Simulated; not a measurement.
Li started on a Mg site next to Li started on a Mg site in rocksalt MgO, 64 atoms, charge 0

Computed with an electronic-structure code, DFT, r2SCAN, PAW, plane waves.

Input file:

```yaml
crystal:
  lattice:
    - [8.428808, 0.000000, 0.000000]
    - [0.000000, 8.428808, 0.000000]
    - [0.000000, 0.000000, 8.428808]
  atoms:
    - { symbol: O, position: [0.249652, 0.999184, 0.999943] }
    - { symbol: O, position: [0.249289, 0.993782, 0.499996] }
    - { symbol: O, position: [0.249324, 0.500709, 0.000055] }
    - { symbol: O, position: [0.244754, 0.505281, 0.500060] }
    - { symbol: O, position: [0.750140, 0.999906, 0.000051] }
    - { symbol: O, position: [0.750574, 0.999460, 0.500073] }
    - { symbol: O, position: [0.750849, 0.500383, 0.000179] }
    - { symbol: O, position: [0.756200, 0.500780, 0.500124] }
    - { symbol: O, position: [0.999096, 0.249761, 0.999920] }
    - { symbol: O, position: [0.993668, 0.249407, 0.500001] }
    - { symbol: O, position: [0.999778, 0.750243, 0.000071] }
    - { symbol: O, position: [0.999350, 0.750666, 0.500052] }
    - { symbol: O, position: [0.500588, 0.249411, 0.000048] }
    - { symbol: O, position: [0.505159, 0.244839, 0.500066] }
    - { symbol: O, position: [0.500276, 0.750963, 0.000178] }
    - { symbol: O, position: [0.500663, 0.756304, 0.500116] }
    - { symbol: O, position: [0.999795, 0.999918, 0.249847] }
    - { symbol: O, position: [0.999956, 0.000056, 0.750085] }
    - { symbol: O, position: [0.999901, 0.499856, 0.249395] }
    - { symbol: O, position: [0.000329, 0.500041, 0.750681] }
    - { symbol: O, position: [0.499751, 0.000021, 0.249401] }
    - { symbol: O, position: [0.499929, 0.000428, 0.750660] }
    - { symbol: O, position: [0.499978, 0.500099, 0.244877] }
    - { symbol: O, position: [0.500199, 0.500321, 0.755530] }
    - { symbol: O, position: [0.249728, 0.249849, 0.244591] }
    - { symbol: O, position: [0.249949, 0.250035, 0.755215] }
    - { symbol: O, position: [0.249983, 0.749689, 0.249422] }
    - { symbol: O, position: [0.250162, 0.750123, 0.750722] }
    - { symbol: O, position: [0.749583, 0.250094, 0.249430] }
    - { symbol: O, position: [0.750002, 0.250262, 0.750715] }
    - { symbol: O, position: [0.749995, 0.750092, 0.250009] }
    - { symbol: O, position: [0.750151, 0.750244, 0.750284] }
    - { symbol: Mg, position: [0.000388, 0.000478, 0.999905] }
    - { symbol: Mg, position: [0.002730, 0.002848, 0.500066] }
    - { symbol: Mg, position: [0.000559, 0.499529, 0.000049] }
    - { symbol: Mg, position: [0.002423, 0.496933, 0.500034] }
    - { symbol: Mg, position: [0.499384, 0.000675, 0.000037] }
    - { symbol: Mg, position: [0.496806, 0.002499, 0.500046] }
    - { symbol: Mg, position: [0.499519, 0.499656, 0.000226] }
    - { symbol: Mg, position: [0.250389, 0.250498, 0.999899] }
    - { symbol: Mg, position: [0.250538, 0.749460, 0.000063] }
    - { symbol: Mg, position: [0.253079, 0.747571, 0.500070] }
    - { symbol: Mg, position: [0.749379, 0.250664, 0.000070] }
    - { symbol: Mg, position: [0.747506, 0.253215, 0.500063] }
    - { symbol: Mg, position: [0.749534, 0.749648, 0.000191] }
    - { symbol: Mg, position: [0.747232, 0.747347, 0.500036] }
    - { symbol: Mg, position: [0.250401, 0.002809, 0.253159] }
    - { symbol: Mg, position: [0.250466, 0.003151, 0.746758] }
    - { symbol: Mg, position: [0.253208, 0.496663, 0.256545] }
    - { symbol: Mg, position: [0.253346, 0.496825, 0.743575] }
    - { symbol: Mg, position: [0.749228, 0.000605, 0.250800] }
    - { symbol: Mg, position: [0.749439, 0.000814, 0.749295] }
    - { symbol: Mg, position: [0.746887, 0.499579, 0.253359] }
    - { symbol: Mg, position: [0.747207, 0.499626, 0.746960] }
    - { symbol: Mg, position: [0.002735, 0.250496, 0.253141] }
    - { symbol: Mg, position: [0.003045, 0.250578, 0.746769] }
    - { symbol: Mg, position: [0.000518, 0.749332, 0.250833] }
    - { symbol: Mg, position: [0.000709, 0.749525, 0.749275] }
    - { symbol: Mg, position: [0.496582, 0.253286, 0.256522] }
    - { symbol: Mg, position: [0.496739, 0.253458, 0.743571] }
    - { symbol: Mg, position: [0.499456, 0.746997, 0.253350] }
    - { symbol: Mg, position: [0.499525, 0.747307, 0.746965] }
    - { symbol: Li, position: [0.496090, 0.496277, 0.500055] }
    - { symbol: Li, position: [0.254010, 0.254105, 0.500054] }
  symmetry: { detect: false }
kpoints:
  mp_grid: { grid: [1, 1, 1], shift: [0.25, 0.25, 0.25] }
hamiltonian:
  xc: r2scan
scf:
  occupations: { method: fermi_dirac, width: 0.01 }
output:
  forces: true
  eigenvalues: true
  populations: true
  eigenstates: { kpoints: [[0.25, 0.25, 0.25]], e_range: [-6.0, 6.0], localisation: true }
```

Launch command:

```sh
dft run in.yaml --threads 8 --pin off --max-ram 13300MiB --runs-dir r --events-out ev --progress --plain
```

Output (machine lines and repeated set-up lines are left out; […] marks rows cut from tables):

```
Pseudopotentials: kind: paw
Functional definition: r2SCAN
  parameter k0 = 0.174
  parameter k1 = 0.065
  parameter a1 = 4.9479
  exchange = r2scan_x(k0 = k0, k1 = k1, a1 = a1)
  correlation = r2scan_c
Crystal: 64 atoms, lattice volume = 598.823 Å³
Basis set: ecut = 500 eV, 15275 PW (Γ), exchange–correlation on 256×256×256 points (64 copies of the dense FFT grid, shifted against one another)
Bands: 313, of which v1, the nominal top of the filled ones, is band 249 counted from 1 (248 counted from 0)
Symmetry: 1 space group operations
k-points: 1
Non-local potential: O, projectors of the file, l = 0: 2, l = 1: 2, l = 2: 1
Non-local potential: Mg, projectors of the file, l = 0: 3, l = 1: 2, l = 2: 1
Non-local potential: Li, projectors of the file, l = 0: 3, l = 1: 2, l = 2: 1
PAW form: soft (Blöchl's): semilocal exchange-correlation on the pseudo side does not see the compensation charge
PAW frozen core: O, regenerated for the run's functional (the file was generated under x = pbe(κ = 0.804, μ = 0.2195149727645171), c = pbe(β = 0.06672455060314922))
PAW frozen core: Mg, regenerated for the run's functional (the file was generated under x = pbe(κ = 0.804, μ = 0.2195149727645171), c = pbe(β = 0.06672455060314922))
PAW one-centre angular grid: O, 302 points (default); XC on 160 Gauss nodes
PAW one-centre angular grid: Mg, 302 points (default); XC on 224 Gauss nodes
PAW one-centre angular grid: Li, 302 points (default); XC on 327 of its mesh's 2665 points in the sphere
Initial density: superposition of atomic densities (neutral atoms: chi_scale 0, normalization atom), corrected by the library's trained network
Initial wavefunctions: pseudopotential atomic-orbital guess
Functional: x = r2scan, c = r2scan; τ floored in thin density (d = 2e-4 eV/Å³)
SCF iter   1: F=—  HF=-76494.045434 eV  |F-HF|=—  |Δ(HF+E_count)|=         —  Δρ=2.05e-2  dr2=3.01e0  dr2_τ=2.13e0  ethr=1.77e-3  ⟨swp⟩=6.0  Hψ=1205  notcnv=0  defer=11
preconditioner: auto → Resta (q_TF=auto, 2.646 Å⁻¹)  ε∞=3.0  [insulator: Δε(μ)=0.073 eV  Ē_g=17.148 eV  σ=0.010 eV  W_gap=0.95  n_scr=178 (ndim 8)  ℏωp=24.2 eV  f_vac=0.000  D(μ)=9.95/eV (n_scr^D=56)  ε∞_Penn≈3.0]
SCF iter   2: F=—  HF=-76497.049389 eV  |F-HF|=—  |Δ(HF+E_count)|=    3.00e0  Δρ=2.25e-2  dr2=3.21e0  dr2_τ=3.69e-1  ethr=6.04e-4  ⟨swp⟩=2.0  Hψ=492  notcnv=0  defer=59
SCF iter   3: F=—  HF=-76496.503661 eV  |F-HF|=—  |Δ(HF+E_count)|=   5.46e-1  Δρ=1.11e-2  dr2=7.23e-1  dr2_τ=3.54e-2  ethr=6.04e-4  ⟨swp⟩=2.0  Hψ=371  notcnv=0  defer=59
SCF iter   4: F=—  HF=-76496.441537 eV  |F-HF|=—  |Δ(HF+E_count)|=   6.21e-2  Δρ=1.03e-2  dr2=7.15e-1  dr2_τ=3.98e-2  ethr=1.45e-4  ⟨swp⟩=2.0  Hψ=367  notcnv=0  defer=59
SCF iter   5: F=—  HF=-76496.494637 eV  |F-HF|=—  |Δ(HF+E_count)|=   5.31e-2  Δρ=1.70e-2  dr2=2.18e0  dr2_τ=9.00e-2  ethr=1.44e-4  ⟨swp⟩=2.0  Hψ=356  notcnv=0  defer=59  recentre
SCF iter   6: F=—  HF=-76496.419688 eV  |F-HF|=—  |Δ(HF+E_count)|=   7.49e-2  Δρ=5.00e-3  dr2=1.67e-1  dr2_τ=4.91e-3  ethr=1.44e-4  ⟨swp⟩=2.0  Hψ=356  notcnv=0  defer=59
SCF iter   7: F=—  HF=-76496.416463 eV  |F-HF|=—  |Δ(HF+E_count)|=   3.22e-3  Δρ=4.38e-3  dr2=1.40e-1  dr2_τ=3.44e-3  ethr=3.35e-5  ⟨swp⟩=1.0  Hψ=360  notcnv=0  defer=59
SCF iter   8: F=—  HF=-76496.406286 eV  |F-HF|=—  |Δ(HF+E_count)|=   1.02e-2  Δρ=2.72e-3  dr2=5.23e-2  dr2_τ=1.35e-3  ethr=2.82e-5  ⟨swp⟩=2.0  Hψ=256  notcnv=0  defer=59
SCF iter   9: F=—  HF=-76496.402864 eV  |F-HF|=—  |Δ(HF+E_count)|=   3.42e-3  Δρ=1.71e-3  dr2=2.19e-2  dr2_τ=6.38e-4  ethr=1.05e-5  ⟨swp⟩=2.0  Hψ=258  notcnv=0  defer=59
SCF iter  10: F=—  HF=-76496.400967 eV  |F-HF|=—  |Δ(HF+E_count)|=   1.90e-3  Δρ=2.40e-4  dr2=2.96e-4  dr2_τ=2.17e-5  ethr=4.40e-6  ⟨swp⟩=2.0  Hψ=276  notcnv=0  defer=59
SCF iter  11: F=—  HF=-76496.400958 eV  |F-HF|=—  |Δ(HF+E_count)|=   9.29e-6  Δρ=2.48e-4  dr2=3.98e-4  dr2_τ=1.85e-5  ethr=5.94e-8  ⟨swp⟩=2.0  Hψ=368  notcnv=0  defer=59
SCF iter  12: F=—  HF=-76496.400924 eV  |F-HF|=—  |Δ(HF+E_count)|=   3.38e-5  Δρ=1.06e-4  dr2=6.44e-5  dr2_τ=3.04e-6  ethr=5.94e-8  ⟨swp⟩=2.0  Hψ=351  notcnv=0  defer=59
SCF iter  13: F=—  HF=-76496.402086 eV  |F-HF|=—  |Δ(HF+E_count)|=   1.16e-3  Δρ=3.26e-5  dr2=6.79e-6  dr2_τ=3.75e-7  ethr=1.29e-8  ⟨swp⟩=1.0  Hψ=254  notcnv=0  defer=59
SCF iter  14: F=—  HF=-76496.402086 eV  |F-HF|=—  |Δ(HF+E_count)|=   1.86e-7  Δρ=2.49e-5  dr2=3.47e-6  dr2_τ=2.34e-7  ethr=1.36e-9  ⟨swp⟩=2.0  Hψ=354  notcnv=0  defer=59
SCF iter  15: F=—  HF=-76496.402086 eV  |F-HF|=—  |Δ(HF+E_count)|=   2.36e-7  Δρ=7.49e-6  dr2=3.84e-7  dr2_τ=3.34e-8  ethr=6.97e-10  ⟨swp⟩=1.0  Hψ=254  notcnv=0  defer=59
SCF iter  16: F=—  HF=-76496.402086 eV  |F-HF|=—  |Δ(HF+E_count)|=   1.30e-8  Δρ=4.52e-6  dr2=1.25e-7  dr2_τ=5.43e-9  ethr=7.71e-11  ⟨swp⟩=2.0  Hψ=271  notcnv=0  defer=59
SCF iter  17: F=-76496.402086 eV  HF=-76496.402086 eV  |F-HF|=4.57e-9  |Δ(HF+E_count)|=   3.54e-9  Δρ=1.61e-6  dr2=9.94e-9  dr2_τ=8.66e-10  ethr=2.01e-11  ⟨swp⟩=15.0  Hψ=1608  notcnv=0
SCF 1 converged in 17 iterations: F = -76496.402086 eV  dr2 = 9.94e-9
  greatest PAW one-centre occupation: 1.000 electrons in one spin orbital (limit 2), on the Mg atom at site 37 (counted from 0), in its partial waves of l = 0
NSCF: frozen V_eff on 1 k-points
SCF converged after 17 iterations
Free energy (F): -76496.402086 eV
Harris-Foulkes:  -76496.402086 eV  (|F-HF|=4.57e-9)
Internal energy: -76496.374919 eV  (E = F + TS)
E sigma→0 (E₀):  -76496.388502 eV
Entropy (-TS):   -0.027166 eV (-0.424 meV/atom)
Fermi energy:    7.228295 eV
--- Per-component energies (eV) ---
  E_band       = -9696.623350
  E_kinetic    = 8084.827688
  E_local      = -50047.270617  (includes V_loc(G=0)·N_el)
  E_nonlocal   = 4305.860448
  E_hartree    = 17426.142592
  E_xc         = -3261.460038
  E_vxc        = -4708.032641  (∫ρ·V_xc dr)
  E_paw        = -14041.538597  (= ΣΔE_a)
  E_vpaw       = -2490.054627  (= ΣTr[D̂ρ^β])
  E_aug_tail   = 0.031096  (compensation charges beyond the density's cutoff)
  E_vtau       = 305.731279  (kinetic-family band-sum trace: ∫τ·v_τ [+ j·A + Jᵃ·Aᵃ] dr)
  E_ewald      = -38961.159138
  E_core_change = -1.808354  (= ΣΔE_core)
  E_smearing   = -0.027166  (= −TS)
  E_closure    = -0.000000  (closes the sum)
  Σ components = -76496.402086   (vs F -76496.402086, Δ=0.00e0)
--- Forces (eV/Å), atoms counted from 1 ---
  atom   1  O      0.00223351     0.00481516     0.00036960
  atom   2  O      0.00324699    -0.04252600    -0.00204963
  atom   3  O      0.00598862    -0.00610189    -0.00023326
  atom   4  O     -0.02986572     0.02899200    -0.00018423
  atom   5  O     -0.00151537     0.00107250     0.00021661
  atom   6  O     -0.00624764     0.00629156    -0.00212800
  atom   7  O     -0.00584134    -0.00272393    -0.00091390
  atom   8  O      0.04349274    -0.00584075     0.00080184
  atom   9  O      0.00401856     0.00269145     0.00176116
  atom  10  O     -0.04048484     0.00366149    -0.00210014
  atom  11  O      0.00286923    -0.00112101    -0.00134906
  atom  12  O      0.00715843    -0.00528723    -0.00002897
  atom  13  O     -0.00489432     0.00831923     0.00045931
  atom  14  O      0.03103586    -0.02848600    -0.00168788
  atom  15  O     -0.00283293    -0.00556372    -0.00076615
  atom  16  O     -0.00578663     0.04281895     0.00124064
  atom  17  O      0.00484259     0.00323082     0.00918401
  atom  18  O      0.00207141     0.00190615    -0.00831454
  atom  19  O      0.00407923    -0.00255623     0.01183963
  atom  20  O     -0.00015909    -0.00267541    -0.01125595
  atom  21  O     -0.00243219     0.00204579     0.01103478
  atom  22  O     -0.00229250    -0.00071467    -0.00932999
  atom  23  O     -0.00073187    -0.00223261    -0.02893361
  atom  24  O     -0.00133858    -0.00230226     0.02799466
  atom  25  O      0.00175171    -0.00043857    -0.02750026
  atom  26  O      0.00153576     0.00336813     0.03017267
  atom  27  O      0.00357992     0.00067405     0.01223723
  atom  28  O      0.00327607    -0.00408688    -0.01188381
  atom  29  O      0.00111155     0.00354514     0.01097208
  atom  30  O     -0.00219533     0.00490511    -0.01105305
  atom  31  O     -0.00346007    -0.00191451     0.00943351
  atom  32  O     -0.00556064    -0.00460863    -0.01041229
  atom  33  Mg    -0.00208331    -0.00134649     0.00080317
  atom  34  Mg     0.00174667     0.00151693    -0.00034835
  atom  35  Mg    -0.00158468    -0.00004662    -0.00002825
  atom  36  Mg     0.00311786    -0.00310092     0.00063134
  atom  37  Mg     0.00241033    -0.00213888    -0.00007247
  atom  38  Mg    -0.00079417     0.00570519     0.00005688
  atom  39  Mg     0.00090061    -0.00182533     0.00011431
  atom  40  Mg     0.00044368     0.00009589    -0.00199291
  atom  41  Mg    -0.00257050     0.00292439     0.00040208
  atom  42  Mg     0.00409904    -0.00137838     0.00012615
  atom  43  Mg     0.00063441    -0.00348447    -0.00032090
  atom  44  Mg    -0.00637805     0.00161432     0.00030434
  atom  45  Mg     0.00308533     0.00252383    -0.00002455
  atom  46  Mg    -0.00271069    -0.00309282     0.00194778
  atom  47  Mg    -0.00308815     0.00686251    -0.00134260
  atom  48  Mg    -0.00198796     0.00419554     0.00095470
  atom  49  Mg     0.00026511    -0.00128542    -0.00703768
  atom  50  Mg     0.00337594    -0.00082459     0.00670927
  atom  51  Mg     0.00162917    -0.00108324    -0.00362130
  atom  52  Mg     0.00059323    -0.00221580     0.00491775
  atom  53  Mg    -0.00481918     0.00144236    -0.00198740
  atom  54  Mg    -0.00557040     0.00418427     0.00115228
  atom  55  Mg     0.00423559    -0.00192323    -0.00011344
  atom  56  Mg     0.00451094    -0.00235675     0.00036635
  atom  57  Mg    -0.00295770     0.00188084    -0.00647256
  atom  58  Mg    -0.00268466     0.00231977     0.00655427
  atom  59  Mg    -0.00276014     0.00209062    -0.00504527
  atom  60  Mg    -0.00151408     0.00271499     0.00672754
  atom  61  Mg     0.00244872    -0.00445288    -0.00159394
  atom  62  Mg     0.00374667    -0.00468564     0.00060213
  atom  63  Li    -0.01066636    -0.01264422    -0.00064817
  atom  64  Li     0.00835307     0.00812004     0.00101803
  max |Σ_I F_I| component: 5.37e-4 eV/Å
--- Band table (eV) ---
  k-point 0: bands = ["-67.7227", "-67.7223", "-67.7213", "-67.7209", "-67.7025", "-67.7013", "-67.6535", "-67.6535", "-67.6515", "-67.6515", "-67.6437", "-67.6435", "-67.6422", "-67.6420", "-67.6369", "-67.6363", "-67.6353", "-67.6347", "-67.6049", "-67.6038", "-67.5496", "-67.5496", "-67.5477", "-67.5475", "-67.5039", "-67.5025", "-67.4457", "-67.4453", "-67.4437", "-67.4434", "-36.4066", "-36.3 …
--- Löwdin populations: 64 sites ---
  site symbol       q [e]
     0      O      7.3928
     1      O      7.3530
     2      O      7.3784
     3      O      7.3155
     4      O      7.4030
     5      O      7.3753
     6      O      7.3928
     7      O      7.3530
     8      O      7.3928
     9      O      7.3530
    10      O      7.4030
    11      O      7.3755
    12      O      7.3784
    13      O      7.3152
    14      O      7.3928
    15      O      7.3531
    16      O      7.3966
    17      O      7.3984
    18      O      7.3864
    19      O      7.3865
    20      O      7.3864
    21      O      7.3864
    22      O      7.3645
    23      O      7.3622
    24      O      7.3622
    25      O      7.3645
    26      O      7.3865
    27      O      7.3864
    28      O      7.3865
    29      O      7.3864
    30      O      7.3984
    31      O      7.3965
    32     Mg      8.4371
    33     Mg      8.4319
    34     Mg      8.4363
    35     Mg      8.4343
    36     Mg      8.4363
    37     Mg      8.4343
    38     Mg      8.4390
    39     Mg      8.4390
    40     Mg      8.4363
    41     Mg      8.4343
    42     Mg      8.4363
    43     Mg      8.4343
    44     Mg      8.4370
    45     Mg      8.4319
    46     Mg      8.4323
    47     Mg      8.4323
    48     Mg      8.4272
    49     Mg      8.4272
    50     Mg      8.4365
    51     Mg      8.4365
    52     Mg      8.4323
    53     Mg      8.4323
    54     Mg      8.4323
    55     Mg      8.4323
    56     Mg      8.4365
    57     Mg      8.4365
    58     Mg      8.4272
    59     Mg      8.4272
    60     Mg      8.4323
    61     Mg      8.4323
    62     Li      2.3122
    63     Li      2.3122
  spilling = 0.008637 (of n_electrons = 498.000000)
```

Absolute energies hang on the potentials; compare differences alone.

The atoms are those of an earlier PBEsol relaxation. One k point and one spin start were run, so the state needn't be the lowest, and an added charge can sit in a band of the host.

Time: 26 s of wall time on 8 threads of a Platinum 8259CL processor, on a host shared with other runs; peak host memory 2.6 GiB.

Hardware used: 8 threads of Intel Xeon Platinum 8259CL. The machine was shared with other jobs. The program was a development build.
